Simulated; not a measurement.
Computed with DFT PBE, scalar-relativistic, plane waves, PAW. All cells share a 420 eV cutoff and Γ-centred k meshes spaced at most about 0.3 Å⁻¹ (about 0.25 or finer for metals, 2π included). No spin polarisation.

All energies are static (0 K, no zero-point motion).

Compare these two cells of Si4B, each relaxed at this level.

1.

```
Si B
1.0
     1.82060    1.05112   15.21977
    -1.82060    1.05112   15.21977
     0.00000   -2.10225   15.21977
Si B
8 2
Direct
  0.36545 0.36545 0.36545
  0.41750 0.41750 0.41750
  0.82323 0.82323 0.82323
  0.77173 0.77173 0.77173
  0.17677 0.17677 0.17677
  0.22827 0.22827 0.22827
  0.63455 0.63455 0.63455
  0.58250 0.58250 0.58250
  0.01846 0.01846 0.01846
  0.98154 0.98154 0.98154
```

2.

```
Si B
1.0
    -4.08073    4.08073    2.55715
     4.08073   -4.08073    2.55715
     4.08073    4.08073   -2.55715
Si B
8 2
Cartesian
  1.5083 3.3471 0.1340
  2.5724 4.8143 -1.4126
  2.5724 0.7336 2.6911
  3.3471 2.5724 1.4126
  -0.7336 2.5724 2.4232
  1.5083 -0.7336 1.1446
  0.7336 1.5083 3.9697
  4.8143 1.5083 -0.1340
  0.0000 4.0807 1.2786
  0.0000 0.0000 0.0000
```

Question: Which would you expect to be lower, and how large is the difference?

Answer: Cell 2 is lower, by 126 meV/atom. Cell 1 has Si and B ordered on diamond sites, space group R-3m (No. 166), 17.5 Å³/atom and no gap on its mesh; cell 2 has Si and B ordered on diamond sites, space group I4_1/a (No. 88), 17.0 Å³/atom and no gap. Counting Si atoms around B (those within 1.25 times the shortest such distance or 1.15 times the sum of covalent radii, 1.27 where that leaves under three), cell 1 has B 3 and cell 2 has B 4. Cell 1 holds Si–Si nets (shortest 2.30 Å) and B–B pairs (shortest 1.69 Å); cell 2 holds Si–Si bonds in all directions (shortest 2.37 Å). Even the lower one lies +0.14 eV/atom against the reference forms of the elements (uncorrected), so neither is stable at this level. In cell 1, Si on its first site has 3 B at 2.19 Å and 1 Si at 2.38 Å; Si on its second site is surrounded by 4 Si at 2.31–2.38 Å; around B lie 1 B at 1.69 Å and 3 Si at 2.19 Å; 2 more sites not described. In cell 2, around Si lie 1 B at 2.03 Å and 3 Si at 2.37–2.38 Å; B has 4 Si at 2.03 Å. Both come from invented guesses.

Cells relaxed within their symmetry can be saddle points.
